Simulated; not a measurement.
# Notes on ZrV$_{2}$

```
CELL_PARAMETERS angstrom
0.01346 3.83960 3.83826
3.87455 0.01802 3.83370
3.86284 3.82332 0.02974
ATOMIC_POSITIONS crystal
V 0.61362 0.63615 0.61427
V 0.13356 0.57991 0.60861
V 0.65324 0.61246 0.16792
V 0.67754 0.12899 0.62573
Zr 0.96591 0.00017 0.98433
Zr 0.24012 0.24660 0.21873
```

Level: a composed functional ({exchange: {pbe: {weight: 1.0, kappa: 0.917, mu: 0.1327}}, correlation: {pbe: {weight: 1.0, beta: 0.0777}}}), no spin polarisation; 420 eV; 4×4×4 (shifted by 0, 0, 0.5 steps) mesh; fermi-dirac occupations (width 0.1 eV); the program, fixed geometry.

- Charges: Bader charges in e: Zr +0.77 to +0.85, V -0.48 to -0.30. In the mean Zr gives up most and V takes most.
- Electronic structure: It is a metal, with about 12 states/eV a cell as the mean within 0.25 eV of the Fermi level, mostly V d (62 %) and Zr d (25 %).
- Forces: The largest is on V3: 1.47 eV/Å, components (-0.71, -1.29, -0.07). It makes 159° with the line to a nearest neighbour, V1 at 2.39 Å, pointing away from it.
- Stress: The pressure is -13.0 GPa (compression positive), so with the atoms held at these fractions the cell would first shrink; the forces are large, so a full relaxation may end otherwise. The principal stresses -15.5, -12.5, -11.1 GPa differ, so its shape would change too.
- Contacts: V–V at 2.39 Å: least valence density 0.42 e/Å³ and ELF 0.22 there. V–Zr at 2.70 Å: least valence density 0.27 e/Å³ and ELF 0.17 there. Zr–Zr at 3.22 Å: least valence density 0.17 e/Å³ and ELF 0.21 there. Both are smooth PAW fields, read partly inside the augmentation spheres.

Origin: a strained cell with displaced atoms, so it need not be a known compound. Caveats: no spin polarisation, so a magnetic state may lie lower; the k mesh is coarse if the cell is a metal; forces of this functional can be a tenth off on these datasets.

Cost: the run behind this (6 atoms in its input) needed 99 s on one thread (processor not recorded). The program was a development build.
